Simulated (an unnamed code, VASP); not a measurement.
CaS in VASP and in the unnamed code

```
Ca S
1.0
     3.52658    0.00000    0.00000
     0.00000    3.52658    0.00000
     0.00000    0.00000    3.47873
Ca S
1 1
Cartesian
  0.0000 0.0000 0.0000
  1.7633 1.7633 1.7394
```

Change from the starting cell: epitaxial_xy strain +1.4%.

Alike in both runs: task single point; functional PBE; k mesh 8 × 8 × 8; occupations fermi-dirac, width 0.02 eV; no spin polarisation.

|  | VASP | unnamed code |
| --- | --- | --- |
| version | VASP 6.6.1 | unnamed code |
| potentials or method | VASP PAW PBE potentials, release 64 (Ca_sv, S) | plane waves, PAW |
| plane-wave cutoff (eV) | 520 | 420 |
| valence electrons in the cell | 16 | 16 |

|  | VASP | unnamed code | unnamed code less VASP |
| --- | --- | --- | --- |
| gap on the k mesh at the Fermi level (eV) | 1.24 | 1.24 | +0.002 |
| pressure (GPa) | -1.0 | -1.1 | -0.12 |
| largest component of the traceless stress (GPa) | 1.64 | 1.64 | +0.004 |

A k mesh can miss the band edges.

How long it took:

|  | VASP | unnamed code |
| --- | --- | --- |
| wall time | not given | 1.9 s |
| run on | 1 core | 4 threads |
| processor | AMD EPYC 9R45 (Zen 5) | not recorded |
| launch command | `mpirun -np 1 vasp_std > vasp.out` | `dft run input.yaml --threads 4 --pin off --max-ram 3686MiB --backend cpu --events-out ev --progress --plain --runs-dir out` |

Each run was timed once on a shared host, so it is rough. A run may also have computed things that aren't shown. The unnamed code was a development build.
